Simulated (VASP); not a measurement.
# CuI2 (Fm-3m) in VASP: a series of runs

Runs on CuI2. Level: LDA. Tasks: single point.

All numbers are computed with VASP 6.6.1; they aren't measurements. Logs are shortened: lines on timing, memory, paths and dates and some standing lists are left out, and cuts for length are marked.

**1. Starting point**

It takes space group Fm-3m (No. 225, cubic). The conventional cell has a = 7.023 Å, b = 7.023 Å, c = 7.023 Å, α = 90.00°, β = 90.00°, γ = 90.00°. Cu (site symmetry m-3m) has 8 I at 3.04 Å as nearest neighbours. I (site symmetry -43m) has 4 Cu at 3.04 Å as nearest neighbours.

The cell comes from a database or a generator and needn't be the stable form of this composition.

**2. Single point, LDA, collinear spin, ferromagnetic start**

File INCAR:

```
PREC = Accurate
ENCUT = 520
EDIFF = 1E-6
ISMEAR = 0
SIGMA = 0.05
LREAL = F
LASPH = T
NELM = 100
ALGO = Normal
ISIF = 2
LWAVE = F
LCHARG = F
ISPIN = 2
MAGMOM = 0.6 0 0
LORBIT = 11
NUPDOWN = 2
LMAXMIX = 4
GGA = CA
NBANDS = 24
```

File KPOINTS:

```
regular mesh
0
Gamma
  5 5 5
```

File POSCAR:

```
CuI2
1.0
    0.0000000000      3.5112550600      3.5112550600
    3.5112550600      0.0000000000      3.5112550600
    3.5112550600      3.5112550600      0.0000000000
Cu I
1 2
Direct
    0.0000000000      0.0000000000      0.0000000000
    0.2500000000      0.2500000000      0.2500000000
    0.7500000000      0.7500000000      0.7500000000
```

Potentials or basis: VASP PAW LDA potentials, release 64 (Cu, I).

The run is started by

```console
$ cat potpaw_LDA.64/Cu/POTCAR potpaw_LDA.64/I/POTCAR > POTCAR
$ mpirun -np 1 vasp_std > vasp.out
```

OUTCAR:

```text
PREC = Accurate
   ENCUT = 520
   EDIFF = 1E-6
   ISMEAR = 0
   LREAL = F
   LASPH = T
   NELM = 100
   ISIF = 2
   ISPIN = 2
   LORBIT = 11
   NUPDOWN = 2
   GGA = CA

 ion  position               nearest neighbor table
   1  0.000  0.000  0.000-   3 3.04   3 3.04   3 3.04   2 3.04   3 3.04   2 3.04   2 3.04   2 3.04

   2  0.250  0.250  0.250-   1 3.04   1 3.04   1 3.04   1 3.04   3 3.51   3 3.51   3 3.51   3 3.51
                             3 3.51   3 3.51
   3  0.750  0.750  0.750-   1 3.04   1 3.04   1 3.04   1 3.04   2 3.51   2 3.51   2 3.51   2 3.51
                             2 3.51   2 3.51

  LATTYP: Found a face centered cubic cell.
 ALAT       =     7.0225101200

  Lattice vectors:

 A1 = (   0.0000000000,   3.5112550600,   3.5112550600)
 A2 = (   3.5112550600,   0.0000000000,   3.5112550600)
 A3 = (   3.5112550600,   3.5112550600,   0.0000000000)

Analysis of symmetry for initial positions (statically):
=====================================================================
 Subroutine PRICEL returns:
 Original cell was already a primitive cell.

 Routine SETGRP: Setting up the symmetry group for a
 face centered cubic supercell.

 Subroutine GETGRP returns: Found 48 space group operations
 (whereof 48 operations were pure point group operations)
 out of a pool of 48 trial point group operations.

The static configuration has the point symmetry O_h .

Analysis of symmetry for dynamics (positions and initial velocities):
=====================================================================
 Subroutine PRICEL returns:
 Original cell was already a primitive cell.

 Routine SETGRP: Setting up the symmetry group for a
 face centered cubic supercell.

 Subroutine GETGRP returns: Found 48 space group operations
 (whereof 48 operations were pure point group operations)
 out of a pool of 48 trial point group operations.

The dynamic configuration has the point symmetry O_h .

Analysis of structural, dynamic, and magnetic symmetry:
=====================================================================
 Subroutine PRICEL returns:
 Original cell was already a primitive cell.

 Routine SETGRP: Setting up the symmetry group for a
 face centered cubic supercell.

 Subroutine GETGRP returns: Found 48 space group operations
 (whereof 48 operations were pure point group operations)
 out of a pool of 48 trial point group operations.

The overall configuration has the point symmetry O_h .

 Subroutine INISYM returns: Found 48 space group operations
 (whereof 48 operations are pure point group operations),
 and found     1 'primitive' translations

----------------------------------------------------------------------------------------

                                     Primitive cell

  volume of cell :      86.5799

  direct lattice vectors                    reciprocal lattice vectors
     0.000000000  3.511255060  3.511255060    -0.142399225  0.142399225  0.142399225
     3.511255060  0.000000000  3.511255060     0.142399225 -0.142399225  0.142399225
     3.511255060  3.511255060  0.000000000     0.142399225  0.142399225 -0.142399225

  length of vectors
     4.965664527  4.965664527  4.965664527     0.246642693  0.246642693  0.246642693

  position of ions in fractional coordinates (direct lattice)
     0.000000000  0.000000000  0.000000000
     0.250000000  0.250000000  0.250000000
     0.750000000  0.750000000  0.750000000

  ion indices of the primitive-cell ions
   primitive index   ion index
                 1           1
                 2           2
                 3           3

----------------------------------------------------------------------------------------

 KPOINTS: regular mesh

Automatic generation of k-mesh.
 Grid dimensions read from file:
 generate k-points for:    5    5    5

 Generating k-lattice:

  Cartesian coordinates                     Fractional coordinates (reciprocal lattice)
    -0.028479845  0.028479845  0.028479845     0.200000000  0.000000000  0.000000000
     0.028479845 -0.028479845  0.028479845     0.000000000  0.200000000  0.000000000
     0.028479845  0.028479845 -0.028479845     0.000000000  0.000000000  0.200000000

  Length of vectors
     0.049328539  0.049328539  0.049328539

  Shift w.r.t. Gamma in fractional coordinates (k-lattice)
     0.000000000  0.000000000  0.000000000

 Subroutine IBZKPT returns following result:
 ===========================================

 Found     10 irreducible k-points:

 Following reciprocal coordinates:
            Coordinates               Weight
  0.000000  0.000000  0.000000      1.000000
  0.200000  0.000000  0.000000      8.000000
  0.400000  0.000000  0.000000      8.000000
  0.200000  0.200000  0.000000      6.000000
  0.400000  0.200000  0.000000     24.000000
 -0.400000  0.200000  0.000000     24.000000
 -0.200000  0.200000  0.000000     12.000000
  0.400000  0.400000  0.000000      6.000000
 -0.400000  0.400000  0.000000     12.000000
 -0.400000  0.400000  0.200000     24.000000
   k-points           NKPTS =     10   k-points in BZ     NKDIM =     10   number of bands    NBANDS=     24
   number of dos      NEDOS =    301   number of ions     NIONS =      3
   total plane-waves  NPLWV =  64000
   dimension x,y,z NGX =    40 NGY =   40 NGZ =   40
   dimension x,y,z NGXF=    80 NGYF=   80 NGZF=   80
   ions per type =               1   2
   NGX,Y,Z   is equivalent  to a cutoff of  13.39, 13.39, 13.39 a.u.
   NGXF,Y,Z  is equivalent  to a cutoff of  26.78, 26.78, 26.78 a.u.
 SYSTEM =  unknown system
   PREC   = accura    normal or accurate (medium, high low for compatibility)
   ISTART =      0    job   : 0-new  1-cont  2-samecut
   ICHARG =      2    charge: 1-file 2-atom 10-const
   ISPIN  =      2    spin polarized calculation?
   LNONCOLLINEAR =      F non collinear calculations
   LSORBIT =      F    spin-orbit coupling
   LASPH  =      T    aspherical Exc in radial PAW
   ENCUT  =  520.0 eV  38.22 Ry    6.18 a.u.   9.23  9.23  9.23*2*pi/ulx,y,z
   NELM   =    100;   NELMIN=  2; NELMDL= -5     # of ELM steps
   EDIFF  = 0.1E-05   stopping-criterion for ELM
[... 8 lines left out ...]
   TEBEG  =    0.0;   TEEND  =   0.0 temperature during run
   PSTRESS=    0.0 pullay stress
   NELECT =      25.0000    total number of electrons
   NUPDOWN=       2.0000    fix difference up-down
   EMIN   =  10.00;   EMAX   =-10.00  energy-range for DOS
   EFERMI =   0.00;   METHOD = LEGACY
   ISMEAR =     0;   SIGMA  =   0.05  broadening in eV -4-tet -1-fermi 0-gaus
   EFERMI_NEDOS =   21; number of points for ismear=-14 and -15
   IALGO  =     38    algorithm
   IMIX   =      4    mixing-type and parameters
     AMIX     =   0.40;   BMIX     =  1.00
     AMIX_MAG =   1.60;   BMIX_MAG =  1.00
  volume/ion in A,a.u.               =      28.86       194.76
  Fermi-wavevector in a.u.,A,eV,Ry     =   1.082054  2.044786 15.930271  1.170842
  Thomas-Fermi vector in A             =   2.218086
   LORBIT       =     11    0 simple, 1 ext, 2 COOP (PROOUT), +10 PAW based schemes
   GGA     = CA    functional components
[... 5 lines left out ...]
 spin polarized calculation
 Gauss-broadening in eV      SIGMA  =   0.05
  energy-cutoff  :      520.00
  volume of cell :       86.58
 maximum number of plane-waves:      2345
 NGX is ok and might be reduce to    40
   NGX = 19   NGY = 19   NGZ = 19

 number of electron      24.9999993 magnetization       1.9999914

 Free energy of the ion-electron system (eV)
  ---------------------------------------------------
  ext. energy  EPLUGINS =         0.00000000
  ---------------------------------------------------
  free energy    TOTEN  =        -6.44355385 eV

  energy without entropy =       -6.43637294  energy(sigma->0) =       -6.43996340

 E-fermi :   4.2332     XC(G=0):  -9.6009

 val. band max:        6.6492058239   @ k =  -0.4000   0.4000   0.2000
 cond. band min:       4.4494326915   @ k =  -0.4000   0.4000   0.0000
 fundamental gap:     -2.1997731324
 Fermi energy:         6.6495737215

 spin component 1

 k-point     1 :       0.0000    0.0000    0.0000
  band No.  band energies     occupation
      1      -9.3923      1.00000
      2      -7.0169      1.00000
      3       0.6057      1.00000
      4       0.6057      1.00000
      5       0.6057      1.00000
      6       2.6738      1.00000
[... 16 lines left out ...]
     23      18.0768      0.00000
     24      19.3291      0.00000
[... 219 lines left out ...]
      1      -8.4012      1.00000
      2      -8.0127      1.00000
      3      -0.7233      1.00000
      4      -0.1776      1.00000
      5       1.1733      1.00000
      6       1.8596      1.00000
[... 16 lines left out ...]
     23      16.1781      0.00000
     24      16.8638      0.00000
 Fermi energy:         4.2331974976

 spin component 2

 k-point     1 :       0.0000    0.0000    0.0000
  band No.  band energies     occupation
      1      -9.0036      1.00000
      2      -6.6016      1.00000
      3       0.9776      1.00000
      4       0.9776      1.00000
      5       0.9776      1.00000
      6       2.9443      1.00000
[... 16 lines left out ...]
     23      18.3847      0.00000
     24      19.7022      0.00000
[... 220 lines left out ...]
      2      -7.6085      1.00000
      3      -0.3801      1.00000
      4       0.1805      1.00000
      5       1.5454      1.00000
      6       2.2297      1.00000
[... 16 lines left out ...]
     23      16.4794      0.00000
     24      17.1888      0.00000

------------------------ aborting loop because EDIFF is reached ----------------------------------------

  FORCE on cell =-STRESS in cart. coord.  units (eV):
  Direction    XX          YY          ZZ          XY          YZ          ZX
  --------------------------------------------------------------------------------------
  -------------------------------------------------------------------------------------
  Total       -0.9066702     -0.9066702     -0.9066702      0.0000000     -0.0000000      0.0000000
  in kB      -16.7780998    -16.7780998    -16.7780998      0.0000000     -0.0000000      0.0000000
  external PRESSURE =     -16.7780998 kB  Pullay stress =       0.0000000 kB

 VOLUME and BASIS-vectors are now :
 -----------------------------------------------------------------------------
  energy-cutoff  :      520.00
  volume of cell :       86.58
      direct lattice vectors                 reciprocal lattice vectors
     0.000000000  3.511255060  3.511255060    -0.142399225  0.142399225  0.142399225
     3.511255060  0.000000000  3.511255060     0.142399225 -0.142399225  0.142399225
     3.511255060  3.511255060  0.000000000     0.142399225  0.142399225 -0.142399225

 POSITION                                       TOTAL-FORCE (eV/Angst)
 -----------------------------------------------------------------------------------
      0.00000      0.00000      0.00000         0.000000     -0.000000     -0.000000
      1.75563      1.75563      1.75563         0.000000      0.000000      0.000000
      5.26688      5.26688      5.26688        -0.000000     -0.000000     -0.000000
 -----------------------------------------------------------------------------------
    total drift:                               -0.000000      0.000000      0.000000

  FREE ENERGIE OF THE ION-ELECTRON SYSTEM (eV)
  ---------------------------------------------------
  free  energy   TOTEN  =        -6.4435538530 eV

  energy  without entropy=       -6.4363729412  energy(sigma->0) =       -6.43996340

 total charge

# of ion       s       p       d       tot
------------------------------------------
    1        0.372   0.153   9.221   9.746
    2        1.549   2.617   0.040   4.206
    3        1.549   2.617   0.040   4.206
--------------------------------------------------
tot          3.470   5.387   9.302  18.159

 magnetization (x)

# of ion       s       p       d       tot
------------------------------------------
    1        0.134   0.005   0.281   0.420
    2        0.012   0.453   0.014   0.478
    3        0.012   0.453   0.014   0.478
--------------------------------------------------
tot          0.157   0.910   0.309   1.376
```

Wall time 53 s (1 thread of Intel Xeon 6975P-C (Granite Rapids), shared host); peak memory 0.21 GiB.

Results:

```
Free energy                                           : -6.4436 eV
Pressure                                              : -1.7 GPa
Net moment                                            : 2.00 μB per cell
Site moments                                          : Cu +0.42; I +0.48 μB
Valence electrons inside the program's atomic spheres : Cu 9.75; I 4.21
```

Caveat: the moment is held away from its start; the total moment is fixed, so each spin has its own Fermi level. The run has no spin-orbit coupling, so splittings on I are missing.

**3. Single point, LDA**

File INCAR:

```
PREC = Accurate ; ENCUT = 520
EDIFF = 1E-6 ; ISMEAR = 0
SIGMA = 0.05 ; LREAL = False
LASPH = True ; NELM = 80
ALGO = Normal ; ISIF = 2
LWAVE = False ; LCHARG = True
LELF = True ; LVHAR = True
NBANDS = 20
```

File KPOINTS:

```
Automatic mesh
0
Gamma
  5 5 5
```

POSCAR is that of step 2.

Potentials or basis: VASP PAW LDA potentials, release 64 (Cu, I).

The run is started by

```console
$ cat potpaw_LDA.64/Cu/POTCAR potpaw_LDA.64/I/POTCAR > POTCAR
$ mpirun -np 1 vasp_std > vasp.out
```

Wall time 27 s (1 thread of Intel Xeon 6975P-C (Granite Rapids), shared host); peak memory 0.18 GiB.

It converged, with:

| Quantity | Value |
| --- | --- |
| Free energy | -7.5747 eV |
| Pressure | -1.8 GPa |
| Band gap on the k mesh | none (metal or under the smearing width) |

Levels at points of the mesh, in eV from the Fermi level:
| k point | band 10 | band 11 | band 12 | band 13 | band 14 | band 15 | band 16 | band 17 |
| --- | --- | --- | --- | --- | --- | --- | --- | --- |
| (0.00, 0.00, 0.00) | -1.01 | -0.95 | -0.95 | -0.95 | 1.00 | 3.27 | 3.27 | 3.27 |

Caveat: an odd number of electrons without spin polarisation forces a metal; a magnetic or distorted state may lie lower; the run has no spin polarisation; semilocal functionals often make such compounds metallic where correlation or magnetic order opens a gap, which also shifts bond lengths.
